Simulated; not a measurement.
All numbers below come from DFT PBE, scalar-relativistic, plane waves, PAW. Settings: cutoff 420 eV, Γ-centred meshes spaced at most about 0.3 Å⁻¹, and about 0.25 Å⁻¹ or finer for metals (2π included), Gaussian smearing. No spin polarisation.

All energies are static (0 K, no zero-point motion).

Two forms of Sc3SiF were relaxed alike.

1. Space group P6_3/mmc (No. 194), hexagonal, a = 6.285 Å, c = 4.853 Å. Sc is surrounded by 2 F at 2.31 Å, 2 Sc at 2.87 Å, 2 Si at 2.94 Å, 4 Sc at 3.12 Å and 2 Si at 3.15 Å; Si is surrounded by 6 Sc at 2.94 Å and 6 Sc at 3.15 Å; around F lie 6 Sc at 2.31 Å and 2 F at 2.43 Å.

2. Space group P-6m2 (No. 187), hexagonal, a = 3.517 Å, c = 10.070 Å. Around Sc on a site of symmetry 3m lie 3 Si at 2.77 Å; Sc on a site of symmetry -6m2 has 3 F at 2.03 Å; around Si lie 6 Sc at 2.77 Å and 6 Si at 3.52 Å; F has 3 Sc at 2.03 Å.

Question: Which form is favoured at zero pressure, and by what margin per atom?

Answer: Cell 1 is lower, by 0.33 eV/atom. Cell 1 has space group P6_3/mmc (No. 194), 16.6 Å³/atom and no gap on its mesh; cell 2 has space group P-6m2 (No. 187), 21.6 Å³/atom and no gap. Counting Sc or Si atoms around F (for each partner element, those within 1.25 times its shortest distance or 1.15 times the sum of covalent radii, where it is the nearest in units of that sum or under 1.3), cell 1 has F 6 and cell 2 has F 3. The denser one is the lower, and pressure would at first widen the difference. Both come from invented guesses.

Cells relaxed within their symmetry can be saddle points.
